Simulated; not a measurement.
This Hf2TiO6 structure is the end of a relaxation. The cell was found from a structure generator's guess, not taken from experiment.

All numbers below come from DFT PBE, scalar-relativistic, plane waves, PAW. Cutoff 420 eV, Γ-centred mesh, Gaussian smearing, no spin polarisation.

```cif
data_structure
_symmetry_space_group_name_H-M 'P 1'
_symmetry_Int_Tables_number 1
_cell_length_a 7.9330
_cell_length_b 7.9330
_cell_length_c 7.9330
_cell_angle_alpha 154.157
_cell_angle_beta 154.157
_cell_angle_gamma 36.871
_cell_volume 94.73
loop_
_atom_site_label
_atom_site_type_symbol
_atom_site_fract_x
_atom_site_fract_y
_atom_site_fract_z
_atom_site_occupancy
Hf1 Hf 0.83532 0.83532 0.00000 1
Hf2 Hf 0.16468 0.16468 0.00000 1
Ti1 Ti 0.50000 0.50000 0.00000 1
O1 O 0.92009 0.42009 0.50000 1
O2 O 0.57991 0.07991 0.50000 1
O3 O 0.25000 0.75000 0.50000 1
O4 O 0.07991 0.57991 0.50000 1
O5 O 0.75000 0.25000 0.50000 1
O6 O 0.42009 0.92009 0.50000 1
```

The zero of energy is the elements' standard structures at the same level (O₂ as a molecule); no fitted shifts are applied.

(1) What space group does it have?

(2) What is its formation energy per atom?

(3) Is it a metal?

Answers

(1) I4/mmm (No. 139), with Hf and Ti ordered on fluorite sites. Conventional cell: a = 3.548 Å, c = 15.052 Å. Hf is surrounded by 8 O at 2.19 Å and 4 Ti at 3.53 Å; Ti is surrounded by 8 O at 2.14 Å and 8 Hf at 3.53 Å; O on a site of symmetry 2mm has 2 Ti at 2.14 Å, 2 Hf at 2.19 Å and 6 O at 2.41–2.56 Å; around O on a site of symmetry -4m2 lie 4 Hf at 2.19 Å and 6 O at 2.51–2.56 Å.

(2) −3.131 eV/atom. It lies below the elements, which doesn't yet make it stable against other compounds or structures.

(3) No, the gap on the 12×12×12 mesh is 1.40 eV.

The last run used a 12×12×12 mesh for its 9-atom cell and Gaussian smearing of 0.02 eV. These runs have no spin–orbit coupling, which can matter for Hf. Kohn–Sham gaps at this level usually fall short of measured ones. Symmetry constrained the relaxation, so the result can be a saddle point.

Wall-clock times with 9 atoms in the input, where recorded: PBE single point, 18 s; PBE cell relaxation (2 runs), 37 to 85 s each. They ran on 4 threads of Intel Xeon at 2.7 GHz. Launch command: `dft run input.yaml --threads 4 --pin off --max-ram 8192MiB --backend cpu --events-out ev --progress --plain --runs-dir out`. Each time covers all that its run computed. The hosts were shared, and the program was a development build.
